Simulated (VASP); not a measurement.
## ZrS$_{2}$ (CdCl2 (3R octahedral) bulk): gaps by functional in VASP

```
CELL_PARAMETERS angstrom
1.83946 1.06201 5.98935
-1.83946 1.06201 5.98935
0.00000 -2.12402 5.98935
ATOMIC_POSITIONS crystal
Zr 0.00000 0.00000 0.00000
S 0.25323 0.25323 0.25323
S 0.74677 0.74677 0.74677
```

All runs share this cell. Band v is the last that the valence electrons fill when counted band by band, and c is the next. A negative gap between them is a band overlap, as in a metal.

Q: Rank these levels of theory by the band gap that they give, smallest first.
A. LDA
B. PBE
C. PBEsol

A: A (0.68 eV), C (0.74 eV), B (0.81 eV).

Time and hardware: 3 timed runs behind this (inputs of 3 atoms) needed 85 to 94 s of wall time each, on one MPI rank of Intel Xeon 6975P-C. The hosts were shared, so the times are rough.
